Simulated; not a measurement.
These are results of an electronic-structure code, DFT PBE, scalar-relativistic, plane waves, PAW, not measurements. Each cell gets a short relaxation within its symmetry: 420 eV, a coarse mesh through Γ, smearing of 0.2 eV, at most 16 steps to 0.08 eV/Å and 0.8 GPa. No spin polarisation. Energies are free energies per atom, good to about 0.1 eV/atom between metallic cells, end volumes are rough, and groups of ends are read at 0.1 Å.

Two unrelaxed guesses for Mo3Os:

A.

```
Mo Os
1.0
     0.00000    3.56746    3.56746
     3.56746    0.00000    3.56746
     3.56746    3.56746    0.00000
Mo Os
3 1
Direct
  0.25000 0.25000 0.25000
  0.75000 0.75000 0.75000
  0.50000 0.50000 0.50000
  0.00000 0.00000 0.00000
```

B.

```
Mo Os
1.0
     3.38634    0.00000    0.00000
     0.00000    3.38634    0.00000
     0.00000    0.00000    6.75542
Mo Os
3 1
Direct
  0.00000 0.00000 0.29514
  0.00000 0.00000 0.70486
  0.00000 0.00000 0.00000
  0.50000 0.50000 0.50000
```

Task: Does the order of the two change on relaxation?

Result: As given, A is lower by 0.44 eV/atom. Relaxed, A is lower by 0.49 eV/atom, so the order holds. A goes from Fm-3m at 22.7 Å³/atom to Fm-3m at 15.5 Å³/atom and gains 1.47 eV/atom. B goes from P4/mmm at 19.4 Å³/atom to P4/mmm at 16.7 Å³/atom and gains 1.42 eV/atom. The closest pair in A goes from Mo–Os and Mo–Mo at 3.09 Å to Mo–Os and Mo–Mo at 2.72 Å. The closest pair in B goes from Mo–Mo at 1.99 Å to Mo–Mo at 2.56 Å. At the end: counting all near atoms (those within 1.25 times the shortest distance at each site; a plus sign parts nearer from farther groups; a slash parts the counts of unlike sites), A has Mo 8+6, Os 8+6 and B has Mo 6/9, Os 12. The lowest end among all the guesses of this search lies 0.23 eV/atom under the better of the two.

Spin–orbit coupling, which can matter for Os, is left out.

Cost: of two of the runs behind this (PBE cell relaxation; inputs of 4 atoms), the shorter took 10 s of wall time and the longer 33 s, on one thread of Intel Xeon Platinum 8259CL (Skylake/Cascade Lake). Launch command: `dft run input.yaml --threads 1 --pin off --max-ram 2560MiB --backend cpu --events-out ev --progress --plain --runs-dir out`. The hosts were shared, and the program was a development build.
